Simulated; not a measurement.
## Competing defect configurations in cubic perovskite LaGaO3, charge 0

Calculated with an electronic-structure code (density functional theory, PAW, plane waves); no spin–orbit coupling unless a column names it. Supercell La8ScGa7O24, charge 0, a = 7.729 Å, b = 7.729 Å, c = 7.729 Å, α = 90.00°, β = 90.00°, γ = 90.00°, the single k point (¼, ¼, ¼) without its symmetry partners. All starts hold the same atoms, so total energies compare directly. Each was relaxed with PBEsol in a fixed cell; other functionals are single points on PBEsol atoms.

Starts (places in fractions of the cell):
- start 1: Sc started on a Ga site at (0.250, 0.250, 0.250)
- start 2: Sc started on a La site and La started on a Ga site, 3.35 Å apart on the ideal sites at (0.500, 0.500, 0.500; 0.250, 0.250, 0.250)

Question: Which start is likely to end lowest, and by about how much?

Answer: PBEsol: start 1, by 4.44 eV over the next; HSE06: start 1, by 4.88 eV over the next.

```csv
start,PBEsol energy above the lowest (eV),HSE06 energy above the lowest (eV),"moment (μB; PBEsol, HSE06)",nearest atoms at the end (Å)
start 1,0.00,0.00,0 (no spin),"O 2.03, O 2.03, O 2.03, O 2.03"
start 2,4.44,4.88,0 (no spin),"O 2.12, O 2.12, O 2.12, O 2.19"
```

The functionals agree on the lowest. By HSE06 the Boltzmann weight of the second against the lowest is about 2e-25 at 1000 K, before site counts and vibrations.

Nearest atoms count from the first placed atom, else from the first vacant site. Each end is a point of small forces, not tested as a minimum, and a lower structure may exist that no start reached. The ideal cubic host may itself distort, and open points of one kind can be equal by symmetry.

Cost: 4 timed runs behind this (inputs of 40 atoms) needed 30 s to 1.7 min of wall time each, on 8 threads of Intel Xeon Platinum 8259CL or Intel Xeon Platinum 8488C. For example: PBEsol relaxation, 30 s; HSE06 single point (2 runs), 94 s to 1.7 min each. Launch command: `dft run in.yaml --threads 8 --pin off --max-ram 13300MiB --runs-dir r --events-out ev --progress --plain`. This isn't a like-for-like benchmark. The machines were shared, and the program was a development build.
